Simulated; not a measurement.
All numbers below come from an electronic-structure code, DFT PBE, scalar-relativistic, plane waves, PAW. All cells share a 420 eV cutoff and Γ-centred k meshes spaced about 0.3 Å⁻¹ or finer (0.25 for metals, 2π included). No spin polarisation.

Relaxed forms of SrTe:

Cell 1.

```
CELL_PARAMETERS angstrom
0.00000 3.35925 3.35925
3.35925 0.00000 3.35925
3.35925 3.35925 0.00000
ATOMIC_POSITIONS crystal
Sr 0.00000 0.00000 0.00000
Te 0.50000 0.50000 0.50000
```

Cell 2.

```
CELL_PARAMETERS angstrom
4.61727 0.00000 0.00000
-2.30864 3.99868 0.00000
0.00000 0.00000 8.27632
ATOMIC_POSITIONS crystal
Sr 0.66667 0.33333 0.75000
Sr 0.33333 0.66667 0.25000
Te 0.00000 0.00000 0.50000
Te 0.00000 0.00000 0.00000
```

Q: Order them by Kohn–Sham gap, widest first, and say which is lowest in energy.

A: Gaps on the mesh: 1.78 eV for cell 1, 1.45 eV for cell 2. Lowest in energy is cell 1; cell 2 lies 107 meV/atom higher. The lowest form also has the widest gap. Counting Te atoms around Sr (those within 1.25 times the shortest such distance or 1.15 times the sum of covalent radii, 1.27 where that leaves under three): cell 1 (rock salt type, Fm-3m, 37.9 Å³/atom) has Sr 6; cell 2 (anti-nickel arsenide type, P6_3/mmc, 38.2 Å³/atom) has Sr 6.

Gaps are read on each cell's k mesh and can be smaller between its points; Kohn–Sham gaps at this level usually fall short of measured ones. The missing spin–orbit coupling can work the other way here. Spin–orbit coupling, which can matter for Te, is left out. With atoms moved at random, cell 1 came back. Cell 2 had no clear such test and can be a saddle point. Some candidate types were left out of the draw beforehand, so a known form may be missing.

Wall times, where recorded: PBE cell relaxation (2 runs, 2 to 4 atoms), 3.8 to 41 s each on one thread; PBE phonon run, 1.7 min on 3 threads. They ran on Intel Xeon 6975P-C (Granite Rapids). Launch command of the longest: `dft run input.yaml --threads 3 --pin off --max-ram 7680MiB --backend cpu --events-out ev --progress --plain --runs-dir out`. The times give a sense of scale, and aren't a controlled comparison. The hosts were shared, so the times are rough. The program was a development build.
